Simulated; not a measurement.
**Two states of LiCrSe$_{2}$**

```
CELL_PARAMETERS angstrom
0.00000 6.31859 0.00000
3.64805 0.00000 0.00000
0.00000 0.00000 6.35452
ATOMIC_POSITIONS crystal
Cr 0.00000 0.00000 0.00000
Cr 0.50000 0.50000 0.00000
Se 0.33335 0.99995 0.22470
Se 0.83335 0.49995 0.22470
Se 0.16665 0.50005 0.77530
Se 0.66665 0.00005 0.77530
Li 0.00000 0.00000 0.50000
Li 0.50000 0.50000 0.50000
```

Method: PBE; PAW, plane waves to 420 eV, 3×5×3 Γ-centred mesh, tetrahedron occupations, atoms fixed.

State A: Cr1 up, Cr2 up (collinear spin). State B: Cr1 up, Cr2 down (collinear spin).

Problem. Compare the two self-consistent states.

Solution. State A is lower by 1.5 meV an atom at zero smearing.

```
state  free energy (meV/atom)  largest moment in a small sphere (μB)  net moment (μB/cell)  gap on mesh (eV)  pressure (GPa)  largest force (eV/Å)
    A                     0.0                                   2.82                  6.00              0.74             0.9                  0.05
    B                     1.5                                   2.72                  0.00              0.87             0.5                  0.07
```

Origin: a known structure type with other elements, at an estimated volume, so it need not be a known compound. Caveats: empty levels are not fully converged; forces and stress under tetrahedra may miss the slope of the energy; an odd or shifted mesh can miss the band edges, so this level's true gap may be smaller.

Of two timed runs behind this (inputs of 8 atoms), the shorter took 58 s of wall time and the longer 66 s, on one thread (processor not recorded). The program was a development build.
